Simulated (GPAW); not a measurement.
# NiO (Pm-3m) in GPAW: notebook

Runs on NiO. Level: r2SCAN+U. Tasks: single point.

Program: GPAW 26.7.0. These are calculated values, not measurements. Logs are shortened: lines on timing, memory, paths and dates and some standing lists are left out, and cuts for length are marked. The log counts tension as positive stress, the text compression.

### Step 1. Starting point

Symmetry: Pm-3m, No. 221, cubic system. The conventional cell has a = 2.505 Å, b = 2.505 Å, c = 2.505 Å, α = 90.00°, β = 90.00°, γ = 90.00°. Ni (site symmetry m-3m) is surrounded by 8 O at 2.17 Å. O (site symmetry m-3m) is surrounded by 8 Ni at 2.17 Å.

Measurements of this composition are mostly on another form, of space group No. 225.

### Step 2. Single point, r2SCAN+U, collinear spin, ferromagnetic start

Input file run.py:

```python
from ase.dft.bandgap import bandgap
from ase.io import read, write
from ase.units import GPa
from gpaw import GPAW, PW

atoms = read('NiO.xyz')
atoms.set_initial_magnetic_moments([1.0, 0.0])

calc = GPAW(mode=PW(800),
            xc='MGGA_X_R2SCAN+MGGA_C_R2SCAN',
            kpts={'size': (11, 11, 11), 'gamma': True},
            occupations={'name': 'fermi-dirac', 'width': 0.05},
            setups={'Ni': ':d,6.0'},
            nbands=22,
            convergence={'density': 1e-05, 'energy': 1e-05},
            maxiter=150,
            txt='gpaw.txt')
atoms.calc = calc
energy = atoms.get_potential_energy()
forces = atoms.get_forces()
stress = atoms.get_stress()
calc.write('gs.gpw')
write('result.traj', atoms)
print(f'Energy: {energy:.6f} eV')
print('Forces (eV/A):')
print(forces.round(4))
print('Stress (GPa):', (stress / GPa).round(3))
print('Moments:', calc.get_magnetic_moments().round(3))
print('Fermi level:', round(calc.get_fermi_level(), 4), 'eV')
print(f'Gap: {bandgap(calc)[0]:.4f} eV, direct: {bandgap(calc, direct=True)[0]:.4f} eV')
```

Input file NiO.xyz:

```xyz
2
Lattice="2.5046153800 0.0000000000 0.0000000000 0.0000000000 2.5046153800 0.0000000000 0.0000000000 0.0000000000 2.5046153800" Properties=species:S:1:pos:R:3 pbc="T T T"
Ni     0.0000000000      0.0000000000      0.0000000000
O      1.2523076900      1.2523076900      1.2523076900
```

Potentials or basis: GPAW PAW data sets (gpaw-data 1.2.1), pw.

Command:

```sh
OMP_NUM_THREADS=1 python run.py
```

gpaw.txt:

```text
__  _  _
 | _ |_)|_||  |
 |__||  | ||/\| - 26.7.0

Input parameters:
  mode=PW(ecut=800.0),
  convergence={'density': 1e-05, 'energy': 1e-05},
  kpts=MonkhorstPack(size=(11, 11, 11), gamma=True),
  maxiter=150,
  nbands=22,
  occupations=Occupations(name='fermi-dirac', width=0.05),
  setups={'Ni': ':d,6.0'},
  xc=XC(name='MGGA_X_R2SCAN+MGGA_C_R2SCAN')

Diagonalizing LCAO Hamiltonian
Converting LCAO to pw mode
   .-----.
  /|     |
 * |     |
 | .-O---.
 |/     /
 Ni----*

Atoms  # Å, Bohr magnetons
|   | symbol |        x |        y |        z |    initial magnetic moments |
|---|--------|----------|----------|----------|-----------------------------|
| 0 |     Ni | 0.000000 | 0.000000 | 0.000000 | ( 0.0000,  0.0000,  1.0000) |
| 1 |      O | 1.252308 | 1.252308 | 1.252308 | ( 0.0000,  0.0000,  0.0000) |

Unit cell  # Å
| periodic |        x |        y |        z |  lengths |    angles |
|----------|----------|----------|----------|----------|-----------|
|      yes | 2.504615 | 0.000000 | 0.000000 | 2.504615 | 90.000000 |
|      yes | 0.000000 | 2.504615 | 0.000000 | 2.504615 | 90.000000 |
|      yes | 0.000000 | 0.000000 | 2.504615 | 2.504615 | 90.000000 |

Number of symmetries: 48
Symmetry operations  # r_c * U_cc + t_c -> r_c
|    | kind |            matrix            |
|----|------|------------------------------|
|  0 |  E   |  1, 0, 0,  0, 1, 0,  0, 0, 1 |
|  1 |  σ   |  1, 0, 0,  0, 1, 0,  0, 0,-1 |
|  2 |  σ   |  1, 0, 0,  0, 0, 1,  0, 1, 0 |
|  3 |  C4  |  1, 0, 0,  0, 0, 1,  0,-1, 0 |
|  4 |  C4  |  1, 0, 0,  0, 0,-1,  0, 1, 0 |
|  5 |  σ   |  1, 0, 0,  0, 0,-1,  0,-1, 0 |
|  6 |  σ   |  1, 0, 0,  0,-1, 0,  0, 0, 1 |
|  7 |  C2  |  1, 0, 0,  0,-1, 0,  0, 0,-1 |
|  8 |  σ   |  0, 1, 0,  1, 0, 0,  0, 0, 1 |
|  9 |  C2  |  0, 1, 0,  1, 0, 0,  0, 0,-1 |
| 10 |  C3  |  0, 1, 0,  0, 0, 1,  1, 0, 0 |
| 11 |  S6  |  0, 1, 0,  0, 0, 1, -1, 0, 0 |
| 12 |  S6  |  0, 1, 0,  0, 0,-1,  1, 0, 0 |
| 13 |  C3  |  0, 1, 0,  0, 0,-1, -1, 0, 0 |
| 14 |  C4  |  0, 1, 0, -1, 0, 0,  0, 0, 1 |
| 15 |  S4  |  0, 1, 0, -1, 0, 0,  0, 0,-1 |
| 16 |  C3  |  0, 0, 1,  1, 0, 0,  0, 1, 0 |
| 17 |  S6  |  0, 0, 1,  1, 0, 0,  0,-1, 0 |
| 18 |  σ   |  0, 0, 1,  0, 1, 0,  1, 0, 0 |
| 19 |  C4  |  0, 0, 1,  0, 1, 0, -1, 0, 0 |
| 20 |  C2  |  0, 0, 1,  0,-1, 0,  1, 0, 0 |
| 21 |  S4  |  0, 0, 1,  0,-1, 0, -1, 0, 0 |
| 22 |  S6  |  0, 0, 1, -1, 0, 0,  0, 1, 0 |
| 23 |  C3  |  0, 0, 1, -1, 0, 0,  0,-1, 0 |
| 24 |  S6  |  0, 0,-1,  1, 0, 0,  0, 1, 0 |
| 25 |  C3  |  0, 0,-1,  1, 0, 0,  0,-1, 0 |
| 26 |  C4  |  0, 0,-1,  0, 1, 0,  1, 0, 0 |
| 27 |  σ   |  0, 0,-1,  0, 1, 0, -1, 0, 0 |
| 28 |  S4  |  0, 0,-1,  0,-1, 0,  1, 0, 0 |
| 29 |  C2  |  0, 0,-1,  0,-1, 0, -1, 0, 0 |
| 30 |  C3  |  0, 0,-1, -1, 0, 0,  0, 1, 0 |
| 31 |  S6  |  0, 0,-1, -1, 0, 0,  0,-1, 0 |
| 32 |  C4  |  0,-1, 0,  1, 0, 0,  0, 0, 1 |
| 33 |  S4  |  0,-1, 0,  1, 0, 0,  0, 0,-1 |
[... 120 lines left out ...]

density mixing:
  MSR1-Mixer
  Pratt-step length: 0.05
  Maximum mixing coefficient: 0.75
  Old densities: 10
  SVD Regularization: 0.005
  Good broyden scale: 1.0
  Trust region scale: 1.0
  Backstep threshold: 4.0
  History deletion threshold: 6.0
  Fourier metric: weight=20.0, sigma=0.015

occupation numbers:
  Fermi-Dirac:
    width: 0.0500  # eV

poisson solver:
  ecut: 6400.0  # eV

xc functional:
  name: MGGA_X_R2SCAN+MGGA_C_R2SCAN with 2 nearest neighbor stencil

convergence criteria:
- Maximum integral of absolute [dens]ity change: 1e-05 electrons / valence electron
- Maximum [total energy] change in last 3 cyles: 1e-05 eV / valence electron
- Maximum integral of absolute [eigenst]ate change: 4e-08 eV^2 / valence electron
maximum number of iterations: 150

SCF iterations
|iter     | |      energy | eigst |  dens |  magmom |
|---------|-|-------------|-------|-------|---------|
|iter:   1| |  -19.754423 | +0.03 |       |  +1.0004|
|iter:   2| |  -15.725754 | -1.87 | -0.99 |  +1.0479|
|iter:   3| |  -20.654550 | -1.52 | -1.00 |  +1.4262|
|iter:   4| |  -15.948779 | -1.51 | -0.80 |  +1.4225|
|iter:   5| |  -16.398696 | -2.64 | -1.26 |  +1.6341|
|iter:   6| |  -16.956096 | -2.32 | -1.47 |  +2.1183|
|iter:   7| |  -16.962164 | -3.65 | -1.81 |  +2.0173|
|iter:   8| |  -16.968428 | -4.74 | -2.25 |  +1.9916|
|iter:   9| |  -16.969778 | -4.59 | -2.44 |  +1.9931|
|iter:  10| |  -16.969833 | -6.31 | -3.39 |  +1.9984|
|iter:  11| |  -16.969836c| -6.38 | -3.43 |  +2.0001|
|iter:  12| |  -16.969842c| -7.55c| -4.11 |  +2.0000|
|iter:  13| |  -16.969842c| -8.46c| -4.59 |  +2.0000|
|iter:  14| |  -16.969842c| -7.69c| -4.85 |  +2.0000|
|iter:  15| |  -16.969842c| -8.80c| -5.46c|  +2.0000|

Converged in 15 steps
Energy contributions relative to reference atoms: (reference = -43408.850748)

Energy contributions:
  Kinetic:          52.078920
  Coulomb:         -42.603880
  Zero:              0.134616
  External:          0.000000
  Xc:              -26.571638
  Entropy:          -0.015721
  Spinorbit:         0.000000
  ----------------------------
  Free energy:     -16.977703
  Extrapolated:    -16.969842

dipole moment: (-4.957265, -4.957265, -4.957265)  # |e|*Ang

Total magnetic moment: (0.000000, 0.000000, 2.000000)

Local magnetic moments
|        x |        y |        z |
|----------|----------|----------|
| 0.000000 | 0.000000 | 1.620518 |  # Ni   0
| 0.000000 | 0.000000 | 0.305906 |  # O    1

Fermi level: 10.613
Eigenvalues  # (at kpt = [0.000, 0.000, 0.000])
| band index |      eig [eV] | occ [0-1] |      eig [eV] | occ [0-1] |
|------------|---------------|-----------|---------------|-----------|
|          0 |       -57.351 |     1.000 |       -54.678 |     1.000 |
|        ... |               |           |               |           |
|          3 |       -12.503 |     1.000 |       -11.870 |     1.000 |
|          4 |         2.779 |     1.000 |         3.650 |     1.000 |
|          5 |         2.779 |     1.000 |         3.650 |     1.000 |
|          6 |         3.961 |     1.000 |         7.632 |     1.000 |
|          7 |         3.961 |     1.000 |         7.632 |     1.000 |
|          8 |         3.961 |     1.000 |         7.632 |     1.000 |
|          9 |         6.728 |     1.000 |        10.826 |     0.014 |
|         10 |         6.728 |     1.000 |        10.826 |     0.014 |
|         11 |         6.728 |     1.000 |        10.826 |     0.014 |
|         12 |        11.930 |     0.000 |        12.529 |     0.000 |
|         13 |        26.129 |     0.000 |        26.438 |     0.000 |
|         14 |        26.129 |     0.000 |        26.438 |     0.000 |
|         15 |        32.736 |     0.000 |        33.507 |     0.000 |
|         16 |        32.736 |     0.000 |        33.507 |     0.000 |
|         17 |        32.736 |     0.000 |        33.507 |     0.000 |
|        ... |               |           |               |           |
|         21 |        45.741 |     0.000 |        47.009 |     0.000 |

No gap
No difference between direct/indirect transitions

Forces  # eV/Ang
|        x |        y |       z |
|----------|----------|---------|
| -0.00000 | -0.00000 | 0.00000 |  # Ni   0
|  0.00000 |  0.00000 | 0.00000 |  # O    1

Stress tensor  # eV/Ang^3
|         x |         y |         z |
|-----------|-----------|-----------|
| -0.190520 |  0.000000 |  0.000000 |
|  0.000000 | -0.190520 |  0.000000 |
|  0.000000 |  0.000000 | -0.190520 |

# Writing to gs.gpw (mode='')
```

Wall time 3.5 min (1 thread of Arm Neoverse V1, shared host); peak memory 0.27 GiB.

Results:

```
Free energy            : -16.9777 eV
Pressure               : 30.5 GPa
Band gap on the k mesh : none (metal or under the smearing width)
Net moment             : 2.00 μB per cell
Site moments           : Ni +1.62; O +0.31 μB
```

Levels at points of the mesh, in eV from the Fermi level:
Spin up:
```
           k point  band 9  band 10  band 11  band 12  band 13  band 14  band 15  band 16
(0.00, 0.00, 0.00)   -6.65    -3.88    -3.88    -3.88     1.32    15.52    15.52    22.12
```
Spin down:
| k point | band 6 | band 7 | band 8 | band 9 | band 10 | band 11 | band 12 | band 13 | band 14 | band 15 |
| --- | --- | --- | --- | --- | --- | --- | --- | --- | --- | --- |
| (0.00, 0.00, 0.00) | -6.96 | -2.98 | -2.98 | -2.98 | 0.21 | 0.21 | 0.21 | 1.92 | 15.83 | 15.83 |

Caveat: the stock nickel data set gives pressures a few GPa off other programs; the pressure on the cell as given is tens of GPa; the PAW data sets were made with another functional, which shifts forces and pressure a little; a cell with one magnetic atom can't hold antiferromagnetic order, which such compounds often take.

### Step 3. Single point, r2SCAN+U, collinear spin, ferromagnetic start

Changes to run.py since step 2:

```diff
@@ -12,3 +12,3 @@
             occupations={'name': 'fermi-dirac', 'width': 0.05},
-            setups={'Ni': ':d,6.0'},
+            setups={'Ni': ':d,8.0'},
             nbands=22,
```

NiO.xyz is that of step 2.

Potentials or basis: GPAW PAW data sets (gpaw-data 1.2.1), pw.

Command:

```sh
OMP_NUM_THREADS=1 python run.py
```

Wall time 3.7 min (1 thread of Arm Neoverse V1, shared host); peak memory 0.27 GiB.

It converged, with:

```yaml
Free_energy: -16.3324 eV
Pressure: 29.2 GPa
Band_gap_on_the_k_mesh: none (metal or under the smearing width)
Net_moment: 2.00 μB per cell
Site_moments: Ni +1.65; O +0.28 μB
```

Levels at points of the mesh, in eV from the Fermi level:
Spin up:
```
           k point  band 9  band 10  band 11  band 12  band 13  band 14  band 15  band 16
(0.00, 0.00, 0.00)   -7.97    -4.04    -4.04    -4.04     1.13    14.94    14.94    21.92
```
Spin down:
```tsv
k point	band 7	band 8	band 9	band 10	band 11	band 12	band 13	band 14
(0.00, 0.00, 0.00)	-3.20	-3.20	-3.20	0.24	0.24	0.24	1.71	15.25
```

Caveat: the stock nickel data set gives pressures a few GPa off other programs; the pressure on the cell as given is tens of GPa; the PAW data sets were made with another functional, which shifts forces and pressure a little; a cell with one magnetic atom can't hold antiferromagnetic order, which such compounds often take. The state reached can hang on the start; a lower one may exist.
